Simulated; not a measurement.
All numbers below come from an electronic-structure code, DFT PBE, scalar-relativistic, plane waves, PAW. All cells share a 420 eV cutoff and Γ-centred k meshes spaced at most about 0.3 Å⁻¹ (about 0.25 or finer for metals, 2π included). No spin polarisation.

All energies are static (0 K, no zero-point motion).

Problem. Order these relaxed structures of ScIn3SbP by energy, lowest first, with the energy over the lowest of them.
A.

```
Sc In Sb P
1.0
     3.95187    0.00000    0.00000
     0.00000    3.95187    0.00000
     0.00000    0.00000   11.44890
Sc In Sb P
1 3 1 1
Direct
  0.50000 0.50000 0.50000
  0.00000 0.00000 0.23625
  0.00000 0.00000 0.76375
  0.50000 0.50000 0.00000
  0.00000 0.00000 0.50000
  0.00000 0.00000 0.00000
```

B.

```
Sc In Sb P
1.0
     5.71930    0.00000    0.00000
    -2.85965    4.95306    0.00000
     0.00000    0.00000    5.50905
Sc In Sb P
1 3 1 1
Direct
  0.00000 0.00000 0.00000
  0.50196 0.00393 0.50000
  0.99607 0.49804 0.50000
  0.50196 0.49804 0.50000
  0.33333 0.66667 0.00000
  0.66667 0.33333 0.00000
```

C.

```
Sc In Sb P
1.0
     5.48736    0.00000    0.00000
     0.00000    5.48736    0.00000
     0.00000    0.00000    5.79237
Sc In Sb P
1 3 1 1
Direct
  0.50000 0.50000 0.00000
  0.00000 0.50000 0.50000
  0.50000 0.00000 0.50000
  0.50000 0.50000 0.50000
  0.00000 0.00000 0.00000
  0.00000 0.00000 0.50000
```

D.

```
Sc In Sb P
1.0
     3.99054    0.00000    0.00000
     0.00000    3.99054    0.00000
     0.00000    0.00000   11.63943
Sc In Sb P
1 3 1 1
Cartesian
  0.0000 0.0000 5.8197
  0.0000 0.0000 8.7161
  0.0000 0.0000 2.9233
  1.9953 1.9953 5.8197
  0.0000 0.0000 0.0000
  1.9953 1.9953 0.0000
```

Solution. A (0 meV/atom), B (181 meV/atom), D (263 meV/atom), C (320 meV/atom). Forms: A P4/mmm; B P-6m2; D P4/mmm; C P4/mmm. Counting P or Sb atoms around In and Sc (for each partner element, those within 1.25 times its shortest distance or 1.15 times the sum of covalent radii, where it is the nearest in units of that sum or under 1.3; a plus sign parts groups by distance over the sum of covalent radii; the shortest distance is added where it exceeds 1.18 times the sum of covalent radii; a slash parts the counts of unlike sites): A has Sc 4, In 2/4; B has Sc 6, In 4; D has Sc 2+8 from 5.8 Å, In 1/8 from 6.5 Å; C has Sc 4 from 3.9 Å, In 2/4 from 3.9 Å. All come from invented guesses. Even the lowest of the cells shown lies +0.03 eV/atom against the elements.

These runs have no spin–orbit coupling, which can matter for Sb. Cells relaxed within their symmetry can be saddle points. Some structure types and database cells were kept out of the candidates from the start, so a known form may be missing.
